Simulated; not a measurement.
**Ionic part of the dielectric constant of GeBr₄, mode by mode**

The calculation used DFT PBE, scalar-relativistic, plane waves, PAW. Settings: 420 eV plane-wave cutoff, Γ-centred 4×4×4 mesh, fixed occupations. No spin polarisation. Phonons by linear response, acoustic sum rule imposed.

Space group C2 (No. 5), monoclinic, a = 12.807 Å, b = 6.694 Å, c = 6.705 Å, β = 121.4°. Ge is surrounded by 4 Br at 2.31 Å; around Br on its first site lies 1 Ge at 2.31 Å; Br on its second site has 1 Ge at 2.31 Å.

The cell was found from a structure generator's guess, not taken from experiment. Modes under 40 cm⁻¹ are poorly fixed. No dispersion correction is applied, so modes and constants that involve weak contacts between layers, chains or molecules come out too soft.

The primitive cell has V = 245.24 Å³ and ε∞,yy = 2.364. Each polar mode adds Δε = (4.92064×10⁷/V)·S/ν² along y, with S its oscillator strength in e²/amu, ν in cm⁻¹ and V in Å³.

Question: From these modes, find each Δε and ε0,yy.
```csv
ν (cm⁻¹),S_yy (e²/amu)
100.71,0.00446
301.61,0.09341
```

Answer:
```
ν (cm⁻¹)    Δε
  100.71  0.09
  301.61  0.21
```

The sum is 0.30, so ε0,yy = 2.66; the run's tensor has 2.67.

Question: Where do the longitudinal modes lie for a wave vector along y?

Answer: At 102.40, 314.53 cm⁻¹. The Lyddane–Sachs–Teller product Π(ν_LO/ν_TO)² = 1.12 agrees with ε0/ε∞ = 1.13.

Time and hardware: the PBE phonon run behind this took 4.3 min (wall time) on 3 threads of Intel Xeon at 2.7 GHz, with a peak memory of 1.6 GiB. Launch command: `dft run input.yaml --threads 3 --pin off --max-ram 7680MiB --backend cpu --events-out ev --progress --plain --runs-dir out`. The host was shared, and the program was a development build.
